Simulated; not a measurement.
# ¹⁷O NMR of the central transition in K3HS2O8

Cell: a diffraction structure from the COD, ions relaxed with PBE at fixed cell.

Space group C2/c (No. 15); a = 14.7008, b = 5.6810, c = 9.7776 Å, β = 103.05°.

```
site  Wyckoff  site symmetry       x       y       z
  K1       4e              2  0.5000  0.7481  0.7500
  K3       8f              1  0.3082  0.2704  0.8480
   H       4b             -1  0.5000  0.0000  0.5000
   S       8f              1  0.3835  0.2249  0.5371
 O13       8f              1  0.3450  0.0182  0.5975
 O17       8f              1  0.8707  0.9462  0.6095
 O21       8f              1  0.3466  0.2402  0.3830
 O25       8f              1  0.4908  0.1828  0.5603
```

One atom of each set is listed; the run and its k-mesh use a cell of 28 atoms with edges of 7.88, 7.88, 9.78 Å.

Computed with an electronic-structure code: DFT, r2SCAN, plane waves and PAW, scalar-relativistic, 500 eV cutoff, Γ-centred 4×4×2 k-points, Fermi–Dirac smearing 0.02 eV.

¹⁷O has I = 5/2 and Q = -25.58 mb (Pyykkö 2018); at 9.4 T its Larmor frequency is ν₀ = 54.3 MHz. Only the quadrupole interaction is simulated: positions count from each site's isotropic chemical shift, and shift anisotropy, dipolar and J coupling are left out.

Task: Simulate the second-order pattern (static powder, Gaussian broadening 3 kHz) of site O13 (1 S at 1.48 Å; also 4 K at 2.81–2.99 Å).

Result: The calculation gives C_Q = -8.43 MHz and η = 0.05, so ν_Q = 1.26 MHz and the centre of gravity lies at -145 ppm (-7.87 kHz).

offset (kHz), height and a bar:
```
   -29.82          4 
   -27.76         41 ############
   -25.70        100 ##############################
   -23.64         97 #############################
   -21.58         70 #####################
   -19.52         57 ################
   -17.46         50 ##############
   -15.39         46 #############
   -13.33         43 ############
   -11.27         41 ############
    -9.21         40 ###########
    -7.15         39 ###########
    -5.09         39 ###########
    -3.03         38 ###########
    -0.96         37 ##########
     1.10         32 #########
     3.16         32 #########
     5.22         34 #########
     7.28         38 ###########
     9.34         44 #############
    11.40         59 #################
    13.46         81 ########################
    15.53         47 #############
    17.59          5
```

At O13 V_zz points along its bond to S (within 1°).

The largest force is 0.7 eV/Å, so the atoms aren't at the calculated equilibrium and relaxing them would move these values.

Hardware: 1 thread of Arm Neoverse V2 (aarch64; 8 cores open to the job, memory cap 3.0 GiB, no GPU), a shared host with a load of 0.6 a core. Wall time 2.3 min, CPU time 2.3 min, peak memory 2 GiB.
